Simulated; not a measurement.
Structure: a free-standing buckled honeycomb monolayer of AsBi, at its r2SCAN minimum. The sheet's in-plane cell has a = 3.969 Å, b = 3.969 Å (γ = 120.0°), and its outermost atoms lie 1.53 Å apart along the normal. As is surrounded by 3 Bi at 2.75 Å; Bi is surrounded by 3 As at 2.75 Å.

3 runs of the program on this cell differ in the functional (and in the settings that go with it). Levels are in eV from each run's valence top; v1 is the last filled band, c1 the first empty one.

Run A, mean stress -0.1 N/m (compression positive):
```tsv
point	v5	v3	v1	c1	c2	c3
Γ	-13.26	-0.50	0.00	1.47	3.55	3.55
M	-11.17	-3.25	-1.51	2.00	3.17	4.32
K	-10.35	-3.71	-1.87	2.07	3.93	4.48
```

Run B, mean stress -0.3 N/m (compression positive):
```tsv
point	v5	v3	v1	c1	c2	c3
Γ	-14.12	-0.61	0.00	2.31	4.65	4.65
M	-11.89	-3.56	-1.69	2.89	4.12	5.47
K	-10.95	-4.07	-2.05	2.99	4.95	5.56
```

Run C, mean stress -0.2 N/m (compression positive):
```tsv
point	v5	v3	v1	c1	c2	c3
Γ	-14.01	-0.56	0.00	1.70	3.99	3.99
M	-11.79	-3.48	-1.63	2.25	3.45	4.78
K	-10.85	-3.97	-1.99	2.34	4.28	4.88
```

Task: Match the runs to r2SCAN, HSE06, PBE0.

Result: A is r2SCAN, B is PBE0, C is HSE06. In order of the gap: r2SCAN 1.47, HSE06 1.70, PBE0 2.31 eV.

Note: simulated data, non-magnetic, for a generated structure that need not be the stable one.

Spin-orbit coupling is left out; in compounds of Pb, Bi, Tl or Hg it can lower a gap by up to about 1 eV, split its edges or invert the bands.

The program warns that its thresholds are loose for a hybrid's stress.

The meshes of the hybrids are coarse, so their gaps aren't converged to the digits shown.
